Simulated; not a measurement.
This is a relaxation of cell and atoms with a PAW code on AlBSb₂ as one 8-atom ordering (R3m) on the zincblende lattice; the level of theory is r2SCAN. It starts from the PBE minimum.

```yaml
crystal:
  lattice:
    - [2.0249761713, 1.1691205376, 13.5402446148]
    - [-2.0249761713, 1.1691205376, 13.5402446148]
    - [0.0, -2.3382410752, 13.5402446148]
  atoms:
    - { symbol: B, position: [0.9955880339, -0.0044119661, -0.0044119661] }
    - { symbol: B, position: [0.2556656691, 0.2556656691, 0.2556656691] }
    - { symbol: Al, position: [0.5053293253, 0.5053293253, 0.5053293253] }
    - { symbol: Al, position: [0.7459944839, 0.7459944839, 0.7459944839] }
    - { symbol: Sb, position: [0.3119697025, 0.3119697025, 0.3119697025] }
    - { symbol: Sb, position: [0.5717111002, 0.5717111002, 0.5717111002] }
    - { symbol: Sb, position: [0.8114986653, 0.8114986653, 0.8114986653] }
    - { symbol: Sb, position: [0.0522430196, 0.0522430196, 0.0522430196] }
kpoints:
  mp_grid: { grid: [6, 6, 6] }
hamiltonian:
  xc: r2scan
scf:
  occupations: { method: fermi_dirac, width: 0.02 }
relax:
  f_tol: 0.005
  cell: {}
```

The trajectory has 6 recorded frames, each with fractional positions and then forces in eV/Å along x, y and z. The last, and any step after a large change of cell, is solved on a basis re-selected at its cell; pressure is positive in compression.

Step 1: energy 0.0 meV/atom from step 1, largest force component 0.124 eV/Å, pressure -1.18 GPa; a = 13.741 Å, b = 13.741 Å, c = 13.741 Å, α = 16.95°, β = 16.95°, γ = 16.95°
```
B  0.9956 0.9956 0.9956     0.000   0.000   0.017
B  0.2557 0.2557 0.2557     0.000   0.000   0.064
Al 0.5053 0.5053 0.5053     0.000   0.000  -0.073
Al 0.7460 0.7460 0.7460     0.000   0.000  -0.073
Sb 0.3120 0.3120 0.3120     0.000   0.000  -0.047
Sb 0.5717 0.5717 0.5717     0.000   0.000  -0.078
Sb 0.8115 0.8115 0.8115     0.000   0.000   0.066
Sb 0.0522 0.0522 0.0522     0.000   0.000   0.124
```

Step 2: energy -0.9 meV/atom from step 1, largest force component 0.134 eV/Å, pressure +0.81 GPa; a = 13.564 Å, b = 13.564 Å, c = 13.564 Å, α = 17.05°, β = 17.05°, γ = 17.05°
```
B  0.9958 0.9958 0.9958     0.000   0.000   0.018
B  0.2554 0.2554 0.2554     0.000   0.000  -0.002
Al 0.5049 0.5049 0.5049     0.000   0.000  -0.010
Al 0.7462 0.7462 0.7462     0.000   0.000  -0.010
Sb 0.3121 0.3121 0.3121     0.000   0.000  -0.048
Sb 0.5711 0.5711 0.5711     0.000   0.000   0.134
Sb 0.8116 0.8116 0.8116     0.000   0.000  -0.001
Sb 0.0530 0.0530 0.0530     0.000   0.000  -0.082
```

Task: Estimate where the relaxation ends.

Result:
Step 3: energy -1.8 meV/atom from step 1, largest force component 0.037 eV/Å, pressure -0.01 GPa; a = 13.643 Å, b = 13.643 Å, c = 13.643 Å, α = 16.99°, β = 16.99°, γ = 16.99°
```
B  0.9958 0.9958 0.9958     0.000   0.000  -0.016
B  0.2555 0.2555 0.2555     0.000   0.000   0.023
Al 0.5051 0.5051 0.5051     0.000   0.000  -0.004
Al 0.7460 0.7460 0.7460     0.000   0.000  -0.005
Sb 0.3119 0.3119 0.3119     0.000   0.000   0.037
Sb 0.5715 0.5715 0.5715     0.000   0.000  -0.037
Sb 0.8115 0.8115 0.8115     0.000   0.000   0.006
Sb 0.0526 0.0526 0.0526     0.000   0.000  -0.004
```

Step 4: energy -1.8 meV/atom from step 1, largest force component 0.010 eV/Å, pressure 0.00 GPa; a = 13.638 Å, b = 13.638 Å, c = 13.638 Å, α = 17.00°, β = 17.00°, γ = 17.00°
```
B  0.9957 0.9957 0.9957     0.000   0.000   0.005
B  0.2556 0.2556 0.2556     0.000   0.000  -0.010
Al 0.5050 0.5050 0.5050     0.000   0.000   0.003
Al 0.7460 0.7460 0.7460     0.000   0.000   0.009
Sb 0.3120 0.3120 0.3120     0.000   0.000   0.001
Sb 0.5714 0.5714 0.5714     0.000   0.000  -0.004
Sb 0.8115 0.8115 0.8115     0.000   0.000  -0.003
Sb 0.0526 0.0526 0.0526     0.000   0.000  -0.001
```

Step 5: energy -1.8 meV/atom from step 1, largest force component 0.001 eV/Å, pressure 0.00 GPa; a = 13.642 Å, b = 13.642 Å, c = 13.642 Å, α = 16.99°, β = 16.99°, γ = 16.99°
```
B  0.9958 0.9958 0.9958     0.000   0.000   0.000
B  0.2556 0.2556 0.2556     0.000   0.000   0.000
Al 0.5051 0.5051 0.5051     0.000   0.000   0.000
Al 0.7460 0.7460 0.7460     0.000   0.000  -0.001
Sb 0.3120 0.3120 0.3120     0.000   0.000   0.000
Sb 0.5714 0.5714 0.5714     0.000   0.000   0.000
Sb 0.8115 0.8115 0.8115     0.000   0.000   0.000
Sb 0.0526 0.0526 0.0526     0.000   0.000   0.000
```

Step 6: energy -1.8 meV/atom from step 1, largest force component 0.001 eV/Å, pressure 0.00 GPa; a = 13.642 Å, b = 13.642 Å, c = 13.642 Å, α = 16.99°, β = 16.99°, γ = 16.99°
```
B  0.9958 0.9958 0.9958     0.000   0.000   0.000
B  0.2556 0.2556 0.2556     0.000   0.000   0.000
Al 0.5051 0.5051 0.5051     0.000   0.000   0.000
Al 0.7460 0.7460 0.7460     0.000   0.000  -0.001
Sb 0.3120 0.3120 0.3120     0.000   0.000   0.000
Sb 0.5714 0.5714 0.5714     0.000   0.000   0.000
Sb 0.8115 0.8115 0.8115     0.000   0.000   0.000
Sb 0.0526 0.0526 0.0526     0.000   0.000   0.001
```

In 5 steps the volume changed by -1.6 %; between the first SCF and the last, each on a basis chosen for its cell, the energy fell by 1.8 meV an atom. Final cell: space group R3m (No. 160), trigonal; a = 4.031 Å, c = 40.325 Å in the conventional setting, 23.65 Å³ an atom. Around B lie 4 Sb at 2.29–2.43 Å; around B lie 4 Sb at 2.27–2.43 Å; around Al lie 4 Sb at 2.57–2.68 Å; around Al lie 4 Sb at 2.56–2.64 Å; around Sb lie 4 B at 2.27–2.43 Å; around Sb lie 3 B at 2.43 Å and 1 Al at 2.68 Å; around Sb lie 4 Al at 2.57–2.64 Å; around Sb lie 1 B at 2.29 Å and 3 Al at 2.56 Å.

Run as `dft run input.yaml --threads 4 --pin off --max-ram 6451MiB --backend cpu --events-out ev --progress --plain --runs-dir out`. It took 70 s on 4 threads of Arm Neoverse V2, with other jobs on the host, load about 0.8 per core; peak host memory 0.96 GiB.

The structure was generated, not taken from experiment, and needn't be the ground state; spin polarisation is off.
